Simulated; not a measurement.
This is a band-structure calculation with a PAW code on Zr3SnO8 on the sites of tetragonal HfO2 (relaxed group Pmm2); the level of theory is PBE. The cell was relaxed beforehand with r2SCAN.

```yaml
crystal:
  lattice:
    - [3.5762278454, 0.0, 0.0]
    - [0.0, 7.2187237959, 0.0]
    - [0.0, 0.0, 5.29259767]
  atoms:
    - { symbol: Zr, position: [0.5, 0.0, 0.5058387834] }
    - { symbol: Zr, position: [0.0, 0.7519185708, 0.000904242] }
    - { symbol: O, position: [0.5, 0.7468940134, 0.3121283374] }
    - { symbol: O, position: [0.0, 0.0, 0.1996266111] }
    - { symbol: O, position: [0.0, 0.0, 0.6975412174] }
    - { symbol: O, position: [0.5, 0.7545435811, 0.8109207425] }
    - { symbol: Sn, position: [0.5, 0.5, 0.4918620736] }
    - { symbol: Zr, position: [0.0, 0.2480814292, 0.000904242] }
    - { symbol: O, position: [0.5, 0.2531059866, 0.3121283374] }
    - { symbol: O, position: [0.0, 0.5, 0.1771426822] }
    - { symbol: O, position: [0.0, 0.5, 0.6800819886] }
    - { symbol: O, position: [0.5, 0.2454564189, 0.8109207425] }
kpoints:
  mp_grid: { grid: [8, 4, 6] }
  band_path:
    path:
      - [[0.0, 0.0, 0.0], [0.5, 0.0, 0.0], [0.5, 0.5, 0.0], [0.0, 0.5, 0.0], [0.0, 0.0, 0.0], [0.0, 0.0, 0.5], [0.5, 0.0, 0.5], [0.5, 0.5, 0.5], [0.0, 0.5, 0.5], [0.0, 0.0, 0.5]]
      - [[0.5, 0.0, 0.0], [0.5, 0.0, 0.5]]
      - [[0.0, 0.5, 0.0], [0.0, 0.5, 0.5]]
      - [[0.5, 0.5, 0.0], [0.5, 0.5, 0.5]]
    npoints: 10
hamiltonian:
  xc: pbe
scf:
  occupations: { method: fermi_dirac, width: 0.02 }
  n_extra_bands: 7
output:
  forces: true
  stress: true
  eigenvalues: true
```

Some lines of the output have been replaced by numbered gaps.
```
scf.n_extra_bands = 7 over 49 filled bands (N_el = 98.0): the run solves 56 bands
Functional definition: PBE
Crystal: 12 atoms, lattice volume = 136.633 Å³
Basis set: ecut = 420 eV, 2647 PW (Γ)
Symmetry: 4 space group operations
Space group: Pmm2 (ITA 25)
k-points: 60 of 192 (time reversal used)
Free energy (F): -23130.194433 eV
[1]
--- Forces (eV/Å), atoms counted from 1 ---
  atom   1  Zr      0.00000      0.00000      0.00213
  atom   2  Zr      0.00000      0.00785      0.00425
  atom   3  O       0.00000      0.22414    -0.14274
  atom   4  O       0.00000      0.00000      0.02653
  atom   5  O       0.00000      0.00000      0.02422
  atom   6  O       0.00000      0.03142      0.00095
  atom   7  Sn      0.00000      0.00000      0.00960
  atom   8  Zr      0.00000    -0.00785      0.00425
  atom   9  O       0.00000    -0.22414    -0.14274
  atom  10  O       0.00000      0.00000    -0.08013
  atom  11  O       0.00000      0.00000      0.29280
  atom  12  O       0.00000    -0.03142      0.00095
--- Stress (GPa, compression-positive) ---
[2]
--- Band table (eV; the first three rows and the last of 60) ---
[3]
```

The rows of the band table are 0: (0, 0, 0) = Γ, 1: (0, 0, 1/6), 2: (0, 0, 1/3), 59: (-1/2, -1/2, -1/2) = R.

**Question.** Fill in the blanks. They hold the Fermi energy and the band table, the stress.

**Answer.**
```
[1]
Fermi energy:    12.199620 eV
[2]
        5.003985       0.000000       0.000000
        0.000000       5.037909       0.000000
        0.000000       0.000000       4.819551
  P = ⅓ Tr σ = 4.9538 GPa (49.538 kbar)
[3]
  k-point 0: bands = […, 9.9591, 10.4007, 10.5339, 10.5858, 10.6424, 10.6652, 13.6283, 15.2109, 15.4193, 15.7877, …]
  k-point 1: bands = […, 9.7254, 10.0935, 10.3433, 10.3757, 10.6556, 10.6704, 13.8668, 15.2367, 15.4284, 15.8628, …]
  k-point 2: bands = […, 9.7826, 9.8169, 9.9232, 10.1010, 10.6849, 10.6993, 14.3127, 15.3194, 15.4504, 15.7061, …]
  k-point 59: bands = […, 9.8446, 9.9760, 10.0532, 10.0547, 10.1486, 10.1910, 15.5936, 15.7048, 15.8584, 15.9164, …]
```
Only the leading digits can be foreseen; the rest is this run's record.

With PBE the valence top lies at S–Y (0.20 of the way from S) and the conduction bottom at Γ, 2.90 eV higher; the smallest vertical gap, at Γ, is 2.96 eV. The gap is the least over the mesh and the extra points. The mean pressure at these positions is +4.95 GPa, compression counted positive. The largest force is 0.29 eV/Å.

Wall time 8.4 s on 1 × NVIDIA H100 80GB HBM3 with 2 threads of AMD EPYC 7R13 Processor (Zen 3), on a shared host, load about 1.6 per core; peak host memory 1.3 GiB.

(Calculated; spin-unpolarised; the phase may be known or hypothetical.)

Spin-orbit coupling is left out, which matters wherever the heavy atoms make up the band edges.
